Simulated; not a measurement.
CuF built on the zincblende prototype, relaxed with r2SCAN, was run under altered settings. All numbers are computed, without spin polarisation but where a row says otherwise.

```yaml
crystal:
  lattice:
    - [0.00000, 2.38992, 2.38992]
    - [2.38992, 0.00000, 2.38992]
    - [2.38992, 2.38992, 0.00000]
  atoms:
    - { symbol: Cu, position: [0.00000, 0.00000, 0.00000] }
    - { symbol: F, position: [0.25000, 0.25000, 0.25000] }
```

The base run's other keys:
```yaml
kpoints:
  mp_grid: { grid: [4, 4, 4] }
hamiltonian:
  xc: hse06
scf:
  occupations: { method: fermi_dirac, width: 0.02 }
  n_extra_bands: 4
```

It takes 32 iterations with 531 plane waves at 420 eV and 8 k points, and leaves a mean stress of +3.88 GPa. The gap over this mesh is 0.393 eV. It ran on 4 threads of Arm Neoverse V1, on a shared host.

Outcomes, with energy and stress as changes against the base:
```csv
setting,outcome,ΔF (meV/atom),Δ mean stress (GPa),gap on the mesh (eV),iterations,wall time
"scf.exx.q_mesh: [5, 5, 5]",refused,–,–,–,–,0.52 s
"PBE hybrid, exx coeff 0.75, omega 0.2078 1/Å",converged,–,-1.5,5.314,35,4.3 s
"PBE hybrid, exx coeff 0.75, unscreened",converged,–,-2.2,7.607,35,4.3 s
"PBE hybrid, exx coeff 0.2, omega 0.2078 1/Å","converged, warned",–,-0.2,none,23,3.2 s
basis.ecutwfc: 120,"converged, warned",+168855,-55.0,2.232,16,1.5 s
scf.occupations: fixed,"converged, warned",0.0,0.0,0.393,19,3.3 s
```
A dash marks a value that wasn't obtained or can't be compared. Stress is positive in compression. The base took 3.5 s.

- scf.exx.q_mesh: [5, 5, 5]. It is rejected at once. Error: invalid value for `scf.exx.q_mesh`: must divide elementwise kpoints.mp_grid.grid
- PBE hybrid, exx coeff 0.75, omega 0.2078 1/Å. That is 75 % exact exchange, screened with ω = 0.2078 1/Å, against HSE06's 25 % screened at 0.208 1/Å. The mean stress moves by -1.5 GPa and the gap on the mesh by +4.921 eV (to 5.314). Totals of different functionals aren't comparable.
- PBE hybrid, exx coeff 0.75, unscreened. That is 75 % exact exchange, at all ranges, against HSE06's 25 % screened at 0.208 1/Å. The mean stress moves by -2.2 GPa and the gap on the mesh by +7.213 eV (to 7.607). Totals of different functionals aren't comparable.
- PBE hybrid, exx coeff 0.2, omega 0.2078 1/Å. That is 20 % exact exchange, screened with ω = 0.2078 1/Å, against HSE06's 25 % screened at 0.208 1/Å. The mean stress moves by -0.2 GPa and the gap on the mesh by -0.393 eV (no gap is left). Totals of different functionals aren't comparable. Warned: filled band counts differ across k points.
- basis.ecutwfc: 120. 65 plane waves in place of 531. The free energy moves by +168855 meV an atom, the mean stress by -55.0 GPa and the gap on the mesh by +1.839 eV (to 2.232). The basis is too small: these are errors of the cutoff. Warned: cutoff below recommended.
- scf.occupations: fixed. Energy, stress and gap stay within 1 meV an atom, 0.1 GPa and 0.005 eV of the base. Warned: little group invariance lost.

Within 1 meV an atom, 0.1 GPa and 0.005 eV of the base stay: scf.occupations: fixed.

The stress of a hybrid is loosely converged in these runs.

The meshes of the hybrids are coarse, so their gaps aren't converged to the digits shown.
